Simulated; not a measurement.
# Is this CdO structure stable?

The cell was reached from a generator's guess, though it ends in a space group that the Crystallography Open Database lists for this formula.

Level of theory: DFT PBE, scalar-relativistic, plane waves, PAW. Plane waves to 420 eV, a 20×20×20 mesh through Γ for the 2-atom cell and 0.10 eV Gaussian smearing; no spin polarisation.

```cif
data_structure
_symmetry_space_group_name_H-M 'P 1'
_symmetry_Int_Tables_number 1
_cell_length_a 3.3714
_cell_length_b 3.3714
_cell_length_c 3.3714
_cell_angle_alpha 60.000
_cell_angle_beta 60.000
_cell_angle_gamma 60.000
_cell_volume 27.10
loop_
_atom_site_label
_atom_site_type_symbol
_atom_site_fract_x
_atom_site_fract_y
_atom_site_fract_z
_atom_site_occupancy
Cd1 Cd 0.00000 0.00000 0.00000 1
O1 O 0.50000 0.50000 0.50000 1
```

Formation energies are uncorrected and refer to the elements' standard structures at the same level (O₂ as a molecule).

Problem. These tests were run: energy against the elements; random kick, then relaxation without symmetry; phonons at Γ. What do they show?

Solution.

| test | result |
| --- | --- |
| energy against the elements | −1.01 eV/atom |
| random kick, then relaxation without symmetry | returns |
| phonons at Γ | lowest optical mode 228 cm⁻¹ |

It fails none of these tests. Whether a mixture of other phases lies lower isn't tested here. Phonons away from Γ weren't computed.

The kick test ran on a coarse mesh. The run for the phonons used a 20×20×20 k mesh and Fermi–Dirac smearing of 0.15 eV.

Wall times, where recorded: PBE single point (3 runs, 2 to 4 atoms), 1.7 to 25 s each; PBE phonon run, 51 s; PBE cell relaxation (2 runs, 2 to 4 atoms), 8.8 s to 2.6 min each. They ran on one thread of Intel Xeon 6975P-C (Granite Rapids). The times give a sense of scale, and aren't a controlled comparison. The hosts were shared, and the program was a development build.
